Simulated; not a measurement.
# Cu: pressure and energy change per atom against volume scale

Plane-wave DFT, scalar-relativistic PAW made under PBE with cores redone for the functional, no dispersion; the given relaxed cell is scaled uniformly, energy at zero smearing counts from the unscaled cell, pressure at the given Fermi-Dirac smearing is positive in compression. The results are calculated, by an electronic-structure code.

The cell before it is scaled or strained (space group P6_3/mmc, No. 194):
```
cell vectors (Å)
   2.5897     0.0000     0.0000
  -1.2949     2.2428     0.0000
   0.0000     0.0000     8.4560
atoms (fractions of the cell vectors)
Cu  0.00000  0.00000  0.00000
Cu  0.00000  0.00000  0.50000
Cu  0.33333  0.66667  0.25000
Cu  0.66667  0.33333  0.75000
```

Settings of every row: spin polarised no; functional revPBE; wave cutoff 420 eV; smearing width 0.1 eV; k mesh 16x16x5.

Atom starting moment: 0 on all atoms.

Limits: the cell comes from a prototype or a list of computed structures and needn't be the stable phase.

| row | volume scale | V (Å³/atom) | pressure (GPa) | energy change per atom (meV) |
| --- | --- | --- | --- | --- |
| 1 | 0.88 | 10.805 | 22.57 | 91.06 |
| 2 | 0.92 | 11.296 | 13.16 | 36.95 |
| 3 | 0.96 | 11.787 | 5.78 | 8.44 |
| 4 | 1.04 | 12.77 | -4.54 | 7.31 |
| 5 | 1.08 | 13.261 | ? | ? |
| 6 | 1.12 | 13.752 | -10.85 | 56.2 |

Question: what pressure and energy change per atom should row 5 give?

Worked fit of pressure. Take u = (V_r/V)^(2/3) − 1 with V_r = 11.787 Å³ an atom, which is twice the finite (Eulerian) strain; such expansions in the strain, on which the Birch-Murnaghan equation of state is built, carry the rest volume and the bulk modulus. The shown rows have u = 0.05971, 0.02877, 0, -0.052, -0.09768. Least squares give pressure = 5.831 + 237.88 × u + 692.5 × u² GPa; a straight line predicts inner rows, each left out in turn, worse (root mean square 2 against 0.16 GPa). The rows lie off it by 0.07, -0.09, -0.05, 0.13, -0.05 (root mean square 0.084 GPa). The withheld row has u = -0.07555, so the fit gives 5.831 + 237.88 × (-0.07555) + 692.5 × (-0.07555)² = -8.19 GPa.

The calculation gave -8.09 GPa. The fit lies 0.10 GPa (1.2 % of the value, 0.3 % of the column's range) below it; its largest miss of a shown row is 0.13 GPa.

Worked fit of energy change per atom. Take u = (V_r/V)^(2/3) − 1 with V_r = 11.787 Å³ an atom, which is twice the finite (Eulerian) strain; such expansions in the strain, on which the Birch-Murnaghan equation of state is built, carry the rest volume and the bulk modulus. The shown rows have u = 0.05971, 0.02877, 0, -0.052, -0.09768. Least squares give energy change per atom = 8.852 + 663.14 × u + 11797.1 × u² meV; a straight line predicts inner rows, each left out in turn, worse (root mean square 33 against 1.4 meV). The rows lie off it by 0.55, -0.75, -0.41, 1.04, -0.44 (root mean square 0.68 meV). The withheld row has u = -0.07555, so the fit gives 8.852 + 663.14 × (-0.07555) + 11797.1 × (-0.07555)² = 26.09 meV.

The calculation gave 26.95 meV. The fit lies 0.86 meV (3.2 % of the value, 1 % of the column's range) below it; its largest miss of a shown row is 1.04 meV.

Run times: 7 timed runs behind this (revPBE equation of state; inputs of 4 atoms) needed 4.7 to 7.5 s of wall time each (median 6.4 s), on 2 threads of Arm Neoverse V1. Launch command: `dft run input.yaml --threads 2 --pin off --max-ram 5120MiB --backend cpu --events-out ev --progress --plain --runs-dir out`. The hosts were shared, and the program was a development build.
